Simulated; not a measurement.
Method: DFT PBE, scalar-relativistic, plane waves, PAW. Settings: cutoff 420 eV, Γ-centred meshes spaced at most about 0.3 Å⁻¹, and about 0.25 Å⁻¹ or finer for metals (2π included), Gaussian smearing. No spin polarisation.

Each guess is relaxed in cell and atoms at zero pressure, on a coarse mesh first where it starts far from rest and then on a converged one. The steps can't lower the symmetry of the start, but it can rise. Energies are static (0 K, no zero-point motion).

Two unrelaxed guesses for Si5Te:

A.

```
CELL_PARAMETERS angstrom
5.50459 0.00000 0.00000
-2.75230 4.76712 0.00000
0.00000 0.00000 4.70570
ATOMIC_POSITIONS crystal
Si 0.50000 0.00000 0.00000
Si 0.00000 0.50000 0.00000
Si 0.50000 0.50000 0.00000
Si 0.33333 0.66667 0.00000
Si 0.66667 0.33333 0.00000
Te 0.00000 0.00000 0.00000
```

B.

```
CELL_PARAMETERS angstrom
0.00000 3.92462 3.92462
3.92462 0.00000 3.92462
3.92462 3.92462 0.00000
ATOMIC_POSITIONS crystal
Si 0.25000 0.25000 0.25000
Si 0.12959 0.62347 0.62347
Si 0.62347 0.62347 0.62347
Si 0.62347 0.62347 0.12959
Si 0.62347 0.12959 0.62347
Te 0.00000 0.00000 0.00000
```

**Question.** Which guess leads to the lower structure, and by how much?

**Answer.** B ends lower, by 81 meV/atom. A: P6/mmm at 20.6 Å³/atom → P6/mmm at 25.6 Å³/atom; B: F-43m at 20.1 Å³/atom → F-43m at 17.5 Å³/atom. Counting Si atoms around Te (those within 1.25 times the shortest such distance or 1.15 times the sum of covalent radii, 1.27 where that leaves under three; a plus sign parts nearer from farther groups; the shortest distance is added where it exceeds 1.18 times the sum of covalent radii), the end of A has Te 6+18 from 4.1 Å and the end of B has Te 16 from 3.1 Å. The end of A holds Si–Si nets (shortest 2.38 Å) and Te–Te chains (shortest 2.60 Å); in the end of B the shortest Si–Si distance is 2.63 Å, near bonding range too and the shortest Te–Te distance is 5.30 Å. End of A. Conventional cell: a = 8.255 Å, c = 2.604 Å. Around Si on a site of symmetry mmm lie 2 Si at 2.38 Å and 2 Si at 2.60 Å; around Si on a site of symmetry -6m2 lie 3 Si at 2.38 Å and 2 Si at 2.60 Å; Te is surrounded by 2 Te at 2.60 Å. End of B. Conventional cell: a = 7.490 Å. Si on a site of symmetry -43m is surrounded by 12 Si at 3.10 Å and 4 Te at 3.24 Å; Si on a site of symmetry 3m has 6 Si at 2.63–2.67 Å, 3 Si at 3.10 Å and 3 Te at 3.11 Å; around Te lie 16 Si at 3.11–3.24 Å.

Ends held by symmetry can be saddle points. Neither end is the lowest form computed: that has space group P-62m (No. 189) and lies 238 meV/atom below the better end. Even the lowest of the cells shown lies +0.67 eV/atom against the elements. These runs have no spin–orbit coupling, which can matter for Te. Some types were kept out of the candidates beforehand, so the set may lack a known form.
